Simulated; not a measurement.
Method: DFT PBE, scalar-relativistic, plane waves, PAW. All cells share a 420 eV cutoff and Γ-centred k meshes spaced about 0.3 Å⁻¹ or finer (0.25 for metals, 2π included). No spin polarisation in the final relaxations.

These are static total energies at zero pressure. All come from trial cells, and lower structures may exist.

Question: Which of these relaxed structures of Ba3InBP2 is the lowest in energy?
1.

```
CELL_PARAMETERS angstrom
4.20262 2.42638 4.19264
-4.20262 2.42638 4.19264
0.00000 -4.85277 4.19264
ATOMIC_POSITIONS crystal
Ba 0.14236 0.85764 0.50000
Ba 0.50000 0.14236 0.85764
Ba 0.85764 0.50000 0.14236
In 0.00000 0.00000 0.00000
B 0.50000 0.50000 0.50000
P 0.64157 0.64157 0.64157
P 0.35843 0.35843 0.35843
```

2.

```
CELL_PARAMETERS angstrom
4.49237 2.59367 3.99337
-4.49237 2.59367 3.99337
0.00000 -5.18735 3.99337
ATOMIC_POSITIONS crystal
Ba 0.00000 0.00000 0.50000
Ba 0.50000 0.00000 0.00000
Ba 0.00000 0.50000 0.00000
In 0.00000 0.00000 0.00000
B 0.50000 0.50000 0.50000
P 0.34988 0.34988 0.34988
P 0.65012 0.65012 0.65012
```

3.

```
CELL_PARAMETERS angstrom
8.46984 0.00000 0.00000
-4.23492 7.33510 0.00000
0.00000 0.00000 4.18296
ATOMIC_POSITIONS crystal
Ba 0.50000 0.00000 0.00000
Ba 0.00000 0.50000 0.00000
Ba 0.50000 0.50000 0.00000
In 0.00000 0.00000 0.00000
B 0.00000 0.00000 0.50000
P 0.33333 0.66667 0.50000
P 0.66667 0.33333 0.50000
```

Answer: 1. It has space group R32 (No. 155); the next, 2, with space group R-3m (No. 166), lies 197 meV/atom higher. Counting B, Ba or In atoms around P (for each partner element, those within 1.25 times its shortest distance or 1.15 times the sum of covalent radii, where it is the nearest in units of that sum or under 1.3; a plus sign parts groups by distance over the sum of covalent radii), the lowest has P 1+6 and the next has P 4.

With atoms moved at random, R32 came back. Without a clear test, and held by symmetry: R-3m and P6/mmm. Some types were kept out of the candidates beforehand, so the set may lack a known form.

Cost: 6 of the runs behind this (PBE cell relaxation; inputs of 7 atoms) needed 36 s to 1.9 min of wall time each (median 60 s), on one thread of Intel Xeon 6975P-C (Granite Rapids). Launch command: `dft run input.yaml --threads 1 --pin off --max-ram 2560MiB --backend cpu --events-out ev --progress --plain --runs-dir out`. The hosts were shared, so the times are rough. The program was a development build.
